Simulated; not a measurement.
## H3Rh polymorphs, one row open

These are results of DFT PBE, scalar-relativistic, plane waves, PAW, not measurements. Settings: cutoff 420 eV, Γ-centred meshes spaced at most about 0.3 Å⁻¹, and about 0.25 Å⁻¹ or finer for metals (2π included), Gaussian smearing. No spin polarisation.

These are static total energies at zero pressure. Rows are sorted by volume; energies count from the lowest form computed. Coordination counts H atoms around Rh (those within 1.25 times the shortest such distance or 1.15 times the sum of covalent radii; a plus sign parts nearer from farther groups).

| row | form | source | atoms | coordination | V (Å³/atom) | gap on mesh (eV) | ΔE (meV/atom) |
| --- | --- | --- | --- | --- | --- | --- | --- |
| 1 | Cu3Au (L1_2) type, Pm-3m | invented | 4 | Rh 12 | 5.7 | 0 | 0 |
| 2 | TiAl3 (D0_22) type, I4/mmm | invented | 4 | Rh 12 | 5.8 | 0 | 144 |
| 3 | BiF3 (D0_3) type, Fm-3m | invented | 4 | Rh 8+6 | 5.8 | 0 | 264 |
| 4 | Na3As type, P6_3/mmc | invented | 8 | Rh 5+6 | 6.1 | 0 | ? |
| 5 | anti-ReO3 type, Pm-3m | invented | 4 | Rh 6 | 9.2 | 0 | 57 |

The cell of row 4:

```cif
data_structure
_symmetry_space_group_name_H-M 'P 1'
_symmetry_Int_Tables_number 1
_cell_length_a 3.1380
_cell_length_b 3.1380
_cell_length_c 5.6815
_cell_angle_alpha 90.000
_cell_angle_beta 90.000
_cell_angle_gamma 120.000
_cell_volume 48.45
loop_
_atom_site_label
_atom_site_type_symbol
_atom_site_fract_x
_atom_site_fract_y
_atom_site_fract_z
_atom_site_occupancy
H1 H 0.00000 0.00000 0.25000 1
H2 H 0.00000 0.00000 0.75000 1
H3 H 0.33333 0.66667 0.57894 1
H4 H 0.66667 0.33333 0.07894 1
H5 H 0.33333 0.66667 0.92106 1
H6 H 0.66667 0.33333 0.42106 1
Rh1 Rh 0.33333 0.66667 0.25000 1
Rh2 Rh 0.66667 0.33333 0.75000 1
```

Q: How far above the lowest form does the open row lie?

A: 20 meV/atom, which puts it above row 1 and below row 5. Counting H atoms around Rh, row 4 has Rh 5+6 and the lowest form (row 1) has Rh 12.

An observed structure of this formula, if there is one, may be missing.

The k mesh leaves some 4 meV/atom of noise in the energy of each metallic cell. With hydrogen, zero-point motion can shift such differences by 10 meV/atom or more. Cells relaxed within their symmetry can be saddle points. Some types were kept out of the candidates beforehand, so the set may lack a known form.
